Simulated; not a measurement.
## Structure search: one Dy₂H candidate

Level of theory: DFT PBE, scalar-relativistic, plane waves, PAW, and for the lanthanide a 4f-in-core norm-conserving potential. Cutoff 630 eV, Gaussian smearing, Γ-centred meshes. Cell and atoms relax first on a coarse mesh, the cell is then made exact in the group found at 0.06 to 0.08 Å, and last on a converged mesh; the steps can't lower the symmetry of their start. No spin polarisation.

The guess for Dy₂H was made by a generator: species swapped into a database cell of Zr2N (P4_2/mnm, No. 136), with Dy on the Zr sites and H on the N sites. The dimensions are guesses.

Space group P4_2/mnm (No. 136). a = 5.973 Å, b = 5.973 Å, c = 3.650 Å, α = 90.00°, β = 90.00°, γ = 90.00°
```json
{"atom": "Dy", "site": "4f", "symmetry": "m.2m", "x": "0.2961", "y": "0.2961", "z": "0.0000"}
{"atom": "H", "site": "2a", "symmetry": "m.mm", "x": "0.0000", "y": "0.0000", "z": "0.0000"}
```

The zero of energy is the elements' standard structures at the same level (H₂ as a molecule); no fitted shifts are applied.

Task: Which structure results?

Result: The symmetry stays P4_2/mnm (No. 136). The end has the anti-rutile type. The volume per atom shrinks by 2.5 %, from 21.7 to 21.2 Å³. The shortest distance goes from 2.50 Å (Dy–H) to 2.48 Å (Dy–H). Conventional cell: a = 5.922 Å, c = 3.621 Å. Around Dy lie 3 H at 2.48–2.49 Å and 11 Dy at 3.42–3.62 Å; around H lie 6 Dy at 2.48–2.49 Å.

```yaml
crystal:
  lattice:
    - [5.92206, 0.00000, 0.00000]
    - [0.00000, 5.92206, 0.00000]
    - [0.00000, 0.00000, 3.62052]
  atoms:
    - { symbol: Dy, position: [0.29583, 0.29583, 0.00000] }
    - { symbol: Dy, position: [0.70417, 0.70417, 0.00000] }
    - { symbol: Dy, position: [0.79583, 0.20417, 0.50000] }
    - { symbol: Dy, position: [0.20417, 0.79583, 0.50000] }
    - { symbol: H, position: [0.00000, 0.00000, 0.00000] }
    - { symbol: H, position: [0.50000, 0.50000, 0.50000] }
```

Task: How does it come out in energy, and is it a metal?

Result:

| Quantity | Value |
| --- | --- |
| Energy over the elements | −0.19 eV/atom |
| Gap on the 6×6×8 mesh of the 6-atom cell | 0 eV (a metal) |

The last run used Gaussian smearing of 0.10 eV. With hydrogen, zero-point motion can shift formation energies by some tens of meV/atom. Symmetry constrained the relaxation, so the result can be a saddle point. Another cell of the same search, in P-4m2, lies 76 meV/atom lower, so this cell isn't the stable form at this level.

The lanthanide is trivalent by construction, without f bands, f moments or other valences. The reference runs of the other elements, and any phases without the lanthanide, used 420 eV, which shifts energies against them by under 10 meV/atom. The lanthanide's reference is the lowest of its hcp, dhcp and fcc cells.

Time and hardware: 3 of the runs behind this (PBE cell relaxation; inputs of 3 to 6 atoms) took 23 s to 2.9 min of wall time each, on one thread of Intel Xeon Platinum 8259CL (Skylake/Cascade Lake). Launch command: `dft run input.yaml --threads 1 --pin off --max-ram 2816MiB --backend cpu --events-out ev --progress --plain --runs-dir out`. The hosts were shared, so the times are rough. The program was a development build.
